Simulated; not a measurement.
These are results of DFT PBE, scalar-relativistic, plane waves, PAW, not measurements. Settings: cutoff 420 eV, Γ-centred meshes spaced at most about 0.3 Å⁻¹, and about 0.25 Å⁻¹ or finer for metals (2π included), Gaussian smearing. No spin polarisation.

All energies are static (0 K, no zero-point motion).

Compare these two cells of Li₃Y, each relaxed at this level.

A.

```yaml
crystal:
  lattice:
    - [6.56783, 0.00000, 0.00000]
    - [-3.28392, 5.68791, 0.00000]
    - [0.00000, 0.00000, 5.02072]
  atoms:
    - { symbol: Li, position: [0.30384, 0.15192, 0.75000] }
    - { symbol: Li, position: [0.84808, 0.15192, 0.75000] }
    - { symbol: Li, position: [0.84808, 0.69616, 0.75000] }
    - { symbol: Li, position: [0.69616, 0.84808, 0.25000] }
    - { symbol: Li, position: [0.15192, 0.84808, 0.25000] }
    - { symbol: Li, position: [0.15192, 0.30384, 0.25000] }
    - { symbol: Y, position: [0.66667, 0.33333, 0.25000] }
    - { symbol: Y, position: [0.33333, 0.66667, 0.75000] }
```

B.

```yaml
crystal:
  lattice:
    - [5.15907, -5.28272, 0.00000]
    - [5.15907, 5.28272, 0.00000]
    - [0.00000, 0.00000, 3.44767]
  atoms:
    - { symbol: Li, position: [0.10393, 0.89607, 0.25000] }
    - { symbol: Li, position: [0.89607, 0.10393, 0.75000] }
    - { symbol: Li, position: [0.11088, 0.35227, 0.25000] }
    - { symbol: Li, position: [0.88912, 0.64773, 0.75000] }
    - { symbol: Li, position: [0.35227, 0.11088, 0.75000] }
    - { symbol: Li, position: [0.64773, 0.88912, 0.25000] }
    - { symbol: Y, position: [0.63846, 0.36153, 0.25000] }
    - { symbol: Y, position: [0.36153, 0.63846, 0.75000] }
```

Task: Which form is favoured at zero pressure, and by what margin per atom?

Result: B is lower, by 77 meV/atom. A has the Ni3Sn (D0_19) type, space group P6_3/mmc (No. 194), 23.4 Å³/atom and no gap on its mesh; B has space group Cmcm (No. 63), 23.5 Å³/atom and no gap. Counting all near atoms (those within 1.25 times the shortest distance at each site; a plus sign parts nearer from farther groups), A has Li 12, Y 12 and B has Li 12, Y 12+2. Even the lower one lies +0.10 eV/atom against the reference forms of the elements (uncorrected), so neither is stable at this level. In A, around Li lie 6 Li at 2.99–3.05 Å, 4 Y at 3.25–3.29 Å and 2 Li at 3.57 Å; Y has 12 Li at 3.25–3.29 Å. In B, around Li on a site of symmetry m2m lie 6 Li at 2.79–2.95 Å, 2 Y at 3.22 Å and 4 Li at 3.37–3.45 Å; Li on a site of symmetry m is surrounded by 9 Li at 2.95–3.45 Å, 2 Y at 3.27 Å, 1 Y at 3.49 Å and 1 Y at 3.89 Å; Y is surrounded by 6 Li at 3.22–3.27 Å, 4 Y at 3.40–3.45 Å, 2 Li at 3.49 Å and 2 Li at 3.89 Å. Origin: A, reached from a Materials Project cell; B, invented.

Cells relaxed within their symmetry can be saddle points.
